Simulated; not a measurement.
## WO2: from a trial structure to a relaxed crystal

Theory: DFT PBE, scalar-relativistic, plane waves, PAW. Cutoff 420 eV, Γ-centred k mesh, Gaussian smearing, no spin polarisation in the final step.

A relaxed cell is given with its space group left out.

```
CELL_PARAMETERS angstrom
-2.75233 2.75233 2.67765
2.75233 -2.75233 2.67765
2.75233 2.75233 -2.67765
ATOMIC_POSITIONS crystal
W 0.71899 0.71899 0.00000
W 0.28101 0.28101 0.00000
O 0.20804 0.50000 0.70804
O 0.50000 0.20804 0.70804
O 0.50000 0.79196 0.29196
O 0.79196 0.50000 0.29196
```

Formation energies are uncorrected and refer to the elements' standard structures at the same level (O₂ as a molecule).

Problem. What space group does it have?

Solution. I4/mmm (No. 139). Conventional cell: a = 5.505 Å, c = 5.355 Å. Around W lie 4 O at 1.99 Å and 1 W at 2.35 Å; around O lie 2 W at 1.99 Å and 3 O at 2.27–2.29 Å.

Problem. What is its formation energy per atom?

Solution. -0.26 eV/atom.

Problem. Is it a metal?

Solution. Yes, bands cross the Fermi level on the 10×10×10 mesh.

The final run used a 10×10×10 mesh on its 6-atom cell and 0.10 eV smearing. The k mesh leaves about 4 meV/atom of noise in metals. Spin–orbit coupling is left out. The cell came from a trial start, so WO2 may not exist in this structure.

Cost: 2 runs of about 3.4 core-minutes in all, on Arm Neoverse N1 (shared hosts).